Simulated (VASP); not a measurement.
## SnS₂ in VASP 6.6.1, single-point calculation

INCAR

```
SIGMA = 0.01
ENCUT = 520
PREC = Accurate
NELM = 50
NBANDS = 20
ISIF = 2
LCHARG = .FALSE.
LREAL = .FALSE.
EDIFF = 1E-7
ISMEAR = 0
LWAVE = .FALSE.
LASPH = .TRUE.
MAXMIX = 40
NSW = 0
GGA = CA
IBRION = -1
```

KPOINTS

```
KPOINTS created by Atomic Simulation Environment
0
Gamma
8 8 8
0 0 0
```

POSCAR

```
Sn S
 1.0000000000000000
     1.8307252304451918    1.0569697046097715    6.0176040151792112
    -1.8307252304451918    1.0569697046097715    6.0176040151792112
     0.0000000000000000   -2.1139394092195429    6.0176040151792112
 Sn  S
   1   2
Cartesian
 -0.0000000000000000 -0.0000000000000000  0.0000000000000000
 -0.0000000000000000  0.0000000000000000  4.5554451568981520
  0.0000000000000001  0.0000000000000001 13.4973668886394815
```

The recommended LDA PAW datasets give the neutral cell 26 valence electrons.

Command

```
mpirun -np 1 vasp_std
```

OSZICAR

```
N       E                     dE             d eps       ncg     rms          rms(c)
DAV:   1     0.209293157054E+03    0.20929E+03   -0.12266E+04  2676   0.154E+03
DAV:   2     0.968604117190E+01   -0.19961E+03   -0.19123E+03  2748   0.404E+02
DAV:   3    -0.146588504653E+02   -0.24345E+02   -0.23674E+02  3232   0.119E+02
DAV:   4    -0.155482392131E+02   -0.88939E+00   -0.88753E+00  3248   0.238E+01
DAV:   5    -0.155731322494E+02   -0.24893E-01   -0.24889E-01  3716   0.402E+00    0.849E+00
DAV:   6    -0.150909395450E+02    0.48219E+00   -0.91536E-01  3996   0.103E+01    0.596E+00
DAV:   7    -0.150457296349E+02    0.45210E-01   -0.25382E-01  3340   0.313E+00    0.178E+00
DAV:   8    -0.150406836706E+02    0.50460E-02   -0.25772E-02  3592   0.151E+00    0.582E-01
DAV:   9    -0.150402844039E+02    0.39927E-03   -0.20776E-03  3120   0.340E-01    0.154E-01
DAV:  10    -0.150402789250E+02    0.54789E-05   -0.30929E-04  3332   0.116E-01    0.677E-02
DAV:  11    -0.150402802842E+02   -0.13592E-05   -0.25027E-05  3028   0.316E-02    0.154E-02
DAV:  12    -0.150402798775E+02    0.40669E-06   -0.19985E-06  3440   0.924E-03    0.948E-03
DAV:  13    -0.150402800224E+02   -0.14488E-06   -0.58620E-07  3360   0.685E-03    0.202E-03
DAV:  14    -0.150402800112E+02    0.11156E-07   -0.65674E-08  1928   0.163E-03
   1 F= -.15040280E+02 E0= -.15040280E+02  d E =-.135125E-18
```

Standard output (part)

```
POSCAR found type information on POSCAR SnS
 POSCAR found :  2 types and       3 ions
 LDA part: xc-table for (Slater(with rela. corr.)+CA(PZ))
 , standard interpolation
 POSCAR, INCAR and KPOINTS ok, starting setup
 WAVECAR not read
 entering main loop
```

From OUTCAR

```
k-points           NKPTS =     65   k-points in BZ     NKDIM =     65   number of bands    NBANDS=     20

   NELECT =      26.0000    total number of electrons

   dimension x,y,z NGX =    48 NGY =   48 NGZ =   48
   dimension x,y,z NGXF=    96 NGYF=   96 NGZF=   96

  energy-cutoff  :      520.00
  volume of cell :       69.87
      direct lattice vectors                 reciprocal lattice vectors
     1.830725230  1.056969705  6.017604015     0.273115808  0.157683485  0.055393032
    -1.830725230  1.056969705  6.017604015    -0.273115808  0.157683485  0.055393032
     0.000000000 -2.113939409  6.017604015     0.000000000 -0.315366970  0.055393032

 k-points in reciprocal lattice and weights: KPOINTS created by Atomic Simulation Env
   0.00000000  0.00000000  0.00000000       0.002
   0.12500000  0.00000000  0.00000000       0.012
   0.25000000  0.00000000  0.00000000       0.012
   0.37500000  0.00000000  0.00000000       0.012
   0.50000000  0.00000000  0.00000000       0.006
   0.12500000  0.12500000  0.00000000       0.012
   0.25000000  0.12500000  0.00000000       0.023
   0.37500000  0.12500000  0.00000000       0.023
   ...

 E-fermi :   4.2677

 k-point     1 :       0.0000    0.0000    0.0000
  band No.  band energies     occupation
      1     -16.6706      2.00000
      2     -16.6706      2.00000
      3     -16.6248      2.00000
      4     -16.5979      2.00000
      5     -16.5979      2.00000
      6      -9.5419      2.00000
      7      -7.4787      2.00000
      8      -1.3558      2.00000
      9       3.5534      2.00000
     10       3.5534      2.00000
     11       3.8590      2.00000
     12       3.8590      2.00000
     13       4.1132      2.00000
     14       5.9125      0.00000
     15       7.5898      0.00000
     16       9.2782      0.00000
     17       9.2782      0.00000
     18      12.9858      0.00000
     19      13.1962      0.00000
     20      13.1962      0.00000

 k-point     2 :       0.1250    0.0000    0.0000
  band No.  band energies     occupation
      1     -16.6806      2.00000
      2     -16.6619      2.00000
      3     -16.6179      2.00000
      4     -16.6034      2.00000
      5     -16.5967      2.00000
      6      -9.3642      2.00000
      7      -7.3617      2.00000
      8      -1.3152      2.00000
      9       2.2941      2.00000
     10       3.1031      2.00000
     11       3.1434      2.00000
     12       3.9465      2.00000
     13       4.0552      2.00000
     14       6.7221      0.00000
     15       8.2826      0.00000
     16       9.2000      0.00000
     17       9.6888      0.00000
     18      12.3457      0.00000
     19      13.4910      0.00000
     20      13.5563      0.00000

 k-point     3 :       0.2500    0.0000    0.0000
  band No.  band energies     occupation
      1     -16.7083      2.00000
      2     -16.6463      2.00000
      3     -16.6198      2.00000
      4     -16.5948      2.00000
      5     -16.5884      2.00000
      6      -8.8513      2.00000
      7      -7.0852      2.00000
      8      -1.4864      2.00000
      9       0.8219      2.00000
     10       1.9560      2.00000
     11       2.4390      2.00000
     12       3.8149      2.00000
     13       3.8454      2.00000
     14       6.6545      0.00000
     15       8.8489      0.00000
     16      10.4625      0.00000
     17      10.4814      0.00000
     18      11.5409      0.00000
     19      13.0677      0.00000
     20      14.0197      0.00000

 ...

  Total       -0.8125523     -0.8125523     -0.5601660      0.0000000     -0.0000000      0.0000000
  in kB      -18.6337970    -18.6337970    -12.8459655      0.0000000     -0.0000000      0.0000000
  external PRESSURE =     -16.7045199 kB  Pullay stress =       0.0000000 kB

 POSITION                                       TOTAL-FORCE (eV/Angst)
 -----------------------------------------------------------------------------------
      0.00000      0.00000      0.00000         0.000000     -0.000000      0.000000
      0.00000      0.00000      4.55545         0.000000     -0.000000      0.064161
      0.00000      0.00000     13.49737         0.000000      0.000000     -0.064161
 -----------------------------------------------------------------------------------
    total drift:                               -0.000000     -0.000000     -0.000000

  FREE ENERGIE OF THE ION-ELECTRON SYSTEM (eV)
  ---------------------------------------------------
  free  energy   TOTEN  =       -15.0402800112 eV

  energy  without entropy=      -15.0402800112  energy(sigma->0) =      -15.04028001
```

It converged. Results: gap between bands v and c on the k mesh 0.93 eV; least direct gap on the k mesh 1.11 eV; pressure -1.7 GPa; largest force 0.06 eV/Å. Band v is the last that the valence electrons fill when counted band by band, and c is the next.

On sound settings LDA gives a gap of 0.93 eV on its mesh and a pressure of -1.7 GPa for the intended cell.

The run took about 3.5 min on one core of a shared host (Intel Xeon Platinum 8488C) and held 0.29 GiB at most.
